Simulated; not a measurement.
A generator proposed this cell of CsAs.

```yaml
crystal:
  lattice:
    - [4.23597, 0.00000, 0.00000]
    - [0.00000, 4.23597, 0.00000]
    - [0.00000, 0.00000, 4.23597]
  atoms:
    - { symbol: Cs, position: [0.50000, 0.50000, 0.50000] }
    - { symbol: As, position: [0.00000, 0.00000, 0.00000] }
```

These are results of an electronic-structure code, DFT PBE, scalar-relativistic, plane waves, PAW, not measurements. Cutoff 420 eV; k points 4×4×4 on the computed 2-atom cell (Γ-centred); Gaussian smearing, width 0.10 eV; no spin polarisation.

Energies over the elements count from the elements' standard structures at the same level, with no fitted energy shifts.

Q: Estimate its pressure, forces and energy as it stands.

A: The pressure is 0.5 GPa (near zero), the largest force is 0.00 eV/Å (symmetry fixes the atoms), and the energy is +0.29 eV/atom against the elements. The shortest distance is 3.67 Å.

Q: Is it a good guess?

A: A good one: relaxing gains under 0.1 eV/atom (the start's value is from the coarse mesh, so the gain is rough) in 4 ionic steps and ends at +0.30 eV/atom on the finer mesh. The symmetry stays Pm-3m (No. 221). The end has the caesium chloride type. The volume per atom grows by 4.1 %, from 38.0 to 39.5 Å³. The shortest distance goes from 3.67 Å (Cs–As) to 3.72 Å (Cs–As). Conventional cell: a = 4.293 Å. Cs has 8 As at 3.72 Å and 6 Cs at 4.29 Å; around As lie 8 Cs at 3.72 Å and 6 As at 4.29 Å.

The last run used a 14×14×14 mesh for its 2-atom cell and Gaussian smearing of 0.10 eV. The reference form of As is held partly by dispersion forces, which this level lacks. The relaxation can't lower the symmetry of the start, and the grade says only how near the guess is to its own end. Symmetry constrained the relaxation, so the result can be a saddle point. Another cell of CsAs relaxed alike, in P4/nmm, lies 0.40 eV/atom lower, so this cell isn't the stable form at this level.

Wall-clock times, where recorded: PBE single point (2 atoms), 0.65 s; PBE cell relaxation (2 runs, 2 to 4 atoms), 19 to 93 s each. They ran on one thread of Intel Xeon 6975P-C (Granite Rapids). Launch command: `dft run input.yaml --threads 1 --pin off --max-ram 2560MiB --backend cpu --events-out ev --progress --plain --runs-dir out`. Each time covers all that its run computed. The hosts were shared with other jobs. The program was a development build.
